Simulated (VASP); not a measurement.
## BeTe (distorted CsCl), PBE single-point calculation: the unnamed code's output and VASP's

```yaml
crystal:
  lattice:
    - [3.28530, 0.02880, 0.01080]
    - [0.02880, 3.43970, 0.03780]
    - [0.01080, 0.03780, 3.16690]
  atoms:
    - { symbol: Be, position: [0.01160, 0.97510, 0.09560] }
    - { symbol: Te, position: [0.42440, 0.50160, 0.46830] }
```

The unnamed code printed

```
SCF 1 converged in 6 iterations: F = -7071.204111 eV  dr2 = 9.28e-8
  greatest PAW one-centre occupation: 0.998 electrons in one spin orbital (limit 2), on the Te atom at site 1 (counted from 0), in its partial waves of l = 2
SCF converged after 6 iterations
Free energy (F): -7071.204111 eV
Harris-Foulkes:  -7071.204111 eV  (|F-HF|=1.01e-7)
Internal energy: -7071.202994 eV  (E = F + TS)
E sigma→0 (E₀):  -7071.203553 eV
Entropy (-TS):   -0.001117 eV (-0.559 meV/atom)
Fermi energy:    11.549064 eV
--- Per-component energies (eV) ---
  E_band       = -214.388027
  E_kinetic    = 200.384701
  E_local      = -1166.259748  (includes V_loc(G=0)·N_el)
  E_nonlocal   = -305.499883
  E_hartree    = 781.539449
  E_xc         = -144.035608
  E_vxc        = -125.048064  (∫ρ·V_xc dr)
  E_paw        = -4721.731327  (= ΣΔE_a)
  E_vpaw       = -381.058336  (= ΣTr[D̂ρ^β])
  E_aug_tail   = -0.000192  (compensation charges beyond the density's cutoff)
  E_ewald      = -1715.600386
  E_smearing   = -0.001117  (= −TS)
  E_closure    = 0.000000  (closes the sum)
  Σ components = -7071.204111   (vs F -7071.204111, Δ=0.00e0)
--- Forces (eV/Å), atoms counted from 1 ---
  atom   1  Be    -0.26826882     0.34586460     0.02706757
  atom   2  Te     0.26821406    -0.34586596    -0.02715453
  max |Σ_I F_I| component: 8.70e-5 eV/Å
--- Stress (GPa, compression-positive) ---
        9.620885      -1.530754       1.446342
       -1.530754       8.000142      -0.941020
        1.446343      -0.941021       8.015184
  P = ⅓ Tr σ = 8.5454 GPa (85.454 kbar)
--- Band table (eV; the first three rows and the last of 112) ---
  k-point 0: bands = ["-26.0464", "-25.9938", "-25.9730", "-25.9653", "-25.9501", "-3.0968", "9.0545", "10.3170", "11.4308", "12.3016", "14.8176", "15.0218", "20.1995"]
  k-point 1: bands = ["-26.0308", "-25.9950", "-25.9746", "-25.9696", "-25.9498", "-2.7440", "8.4182", "9.4593", "10.6815", "12.7366", "15.1458", "17.5618", "19.1551"]
  k-point 2: bands = ["-26.0050", "-25.9988", "-25.9793", "-25.9705", "-25.9491", "-1.7987", "5.1438", "10.4319", "11.5823", "13.5136", "15.9221", "16.5832", "17.4127"]
  k-point 111: bands = ["-26.0135", "-25.9916", "-25.9694", "-25.9555", "-25.9294", "2.1630", "6.7548", "7.2345", "7.2739", "10.6714", "11.3300", "11.7279", "12.4835"]
```

The two codes use different PAW datasets and cutoffs. VASP's cell holds 8 valence electrons and the unnamed code's 18. The unnamed code's stress includes a Pulay correction; VASP's doesn't.

**Question.** What does VASP give for the same cell and level of theory?

**Answer.** gap between bands v and c on the k mesh -2.97 eV (bands overlap: a metal); least direct gap on the k mesh 0.18 eV; pressure 8.6 GPa; largest force 0.45 eV/Å.

From OUTCAR

```
k-points           NKPTS =    112   k-points in BZ     NKDIM =    112   number of bands    NBANDS=     11

   NELECT =       8.0000    total number of electrons

   dimension x,y,z NGX =    24 NGY =   28 NGZ =   24
   dimension x,y,z NGXF=    48 NGYF=   56 NGZF=   48

  energy-cutoff  :      520.00
  volume of cell :       35.78
      direct lattice vectors                 reciprocal lattice vectors
     3.285300000  0.028800000  0.010800000     0.304411765 -0.002537710 -0.001007838
     0.028800000  3.439700000  0.037800000    -0.002537710  0.290782322 -0.003462113
     0.010800000  0.037800000  3.166900000    -0.001007838 -0.003462113  0.315810967

 k-points in reciprocal lattice and weights: KPOINTS created by Atomic Simulation Env
   0.00000000  0.00000000  0.00000000       0.005
   0.16666667  0.00000000  0.00000000       0.009
   0.33333333  0.00000000  0.00000000       0.009
   0.50000000  0.00000000 -0.00000000       0.005
  -0.00000000  0.16666667  0.00000000       0.009
   0.16666667  0.16666667 -0.00000000       0.009
   0.33333333  0.16666667  0.00000000       0.009
   0.50000000  0.16666667  0.00000000       0.009
   ...

 E-fermi :   8.6427

 k-point     1 :       0.0000    0.0000    0.0000
  band No.  band energies     occupation
      1      -6.0016      2.00000
      2       6.1456      2.00000
      3       7.4098      2.00000
      4       8.5255      1.99430
      5       9.3962      0.00000
      6      11.8807      0.00000
      7      12.0861      0.00000
      8      17.2867      0.00000
      9      18.1225      0.00000
     10      19.2285      0.00000
     11      22.2627      0.00000

 k-point     2 :       0.1667    0.0000    0.0000
  band No.  band energies     occupation
      1      -5.6919      2.00000
      2       4.8294      2.00000
      3       6.5264      2.00000
      4       8.8094      0.00048
      5      10.0743      0.00000
      6      12.3582      0.00000
      7      14.2302      0.00000
      8      15.7968      0.00000
      9      17.4333      0.00000
     10      18.2502      0.00000
     11      21.2685      0.00000

 k-point     3 :       0.3333    0.0000    0.0000
  band No.  band energies     occupation
      1      -4.8829      2.00000
      2       1.9042      2.00000
      3       7.4706      2.00000
      4       9.5202      0.00000
      5      10.9035      0.00000
      6      12.9841      0.00000
      7      13.2891      0.00000
      8      14.4925      0.00000
      9      16.3133      0.00000
     10      18.3922      0.00000
     11      20.2538      0.00000

 k-point     4 :       0.5000    0.0000   -0.0000
  band No.  band energies     occupation
      1      -4.2827      2.00000
      2       0.5598      2.00000
      3       8.2477      2.00000
      4       9.9821      0.00000
      5      11.4920      0.00000
      6      12.2009      0.00000
      7      12.9491      0.00000
      8      13.8288      0.00000
      9      15.6053      0.00000
     10      16.9593      0.00000
     11      23.1158      0.00000

 k-point     5 :      -0.0000    0.1667    0.0000
  band No.  band energies     occupation
      1      -5.7406      2.00000
      2       4.0422      2.00000
      3       7.6958      2.00000
      4       8.8041      0.00063
      5      10.5207      0.00000
      6      12.2672      0.00000
      7      13.7173      0.00000
      8      16.3677      0.00000
      9      16.8262      0.00000
     10      17.8405      0.00000
     11      20.6402      0.00000

 k-point     6 :       0.1667    0.1667   -0.0000
  band No.  band energies     occupation
      1      -5.4355      2.00000
      2       4.4116      2.00000
      3       5.1656      2.00000
      4       9.0844      0.00000
      5      11.5589      0.00000
      6      13.0150      0.00000
      7      13.5858      0.00000
      8      15.4595      0.00000
      9      17.3332      0.00000
     10      18.0434      0.00000
     11      21.0199      0.00000

 k-point     7 :       0.3333    0.1667    0.0000
  band No.  band energies     occupation
      1      -4.6250      2.00000
      2       2.2078      2.00000
      3       5.3215      2.00000
      4       9.7756      0.00000
      5      10.6862      0.00000
      6      12.4386      0.00000
      7      14.3142      0.00000
      8      16.1039      0.00000
      9      16.5756      0.00000
     10      19.4639      0.00000
     11      20.3316      0.00000

 k-point     8 :       0.5000    0.1667    0.0000
  band No.  band energies     occupation
      1      -4.0108      2.00000
      2       0.8285      2.00000
      3       5.9830      2.00000
      4       9.3244      0.00000
      5      10.4929      0.00000
      6      13.2167      0.00000
      7      14.3493      0.00000
      8      15.3787      0.00000
      9      16.2395      0.00000
     10      17.9780      0.00000
     11      21.2418      0.00000

 ...

  Total        2.1720831      1.8148976      1.8055780     -0.3452819     -0.2203895      0.3354779
  in kB       97.2636380     81.2692372     80.8519174    -15.4613670     -9.8688123     15.0223550
  external PRESSURE =      86.4615976 kB  Pullay stress =       0.0000000 kB

 POSITION                                       TOTAL-FORCE (eV/Angst)
 -----------------------------------------------------------------------------------
      0.06722      3.35800      0.33974        -0.282021      0.355210      0.013551
      1.41379      1.75528      1.50660         0.282021     -0.355210     -0.013551
 -----------------------------------------------------------------------------------
    total drift:                                0.000078     -0.000019      0.000075

  FREE ENERGIE OF THE ION-ELECTRON SYSTEM (eV)
  ---------------------------------------------------
  free  energy   TOTEN  =        -5.3907190259 eV

  energy  without entropy=       -5.3895881895  energy(sigma->0) =       -5.39015361
```

The PBE single point behind this (2 atoms in its input) needed 20 s (wall time) on one MPI rank of Intel Xeon Platinum 8488C. Command: `mpirun -np 1 vasp_std`. The host was shared with other jobs.
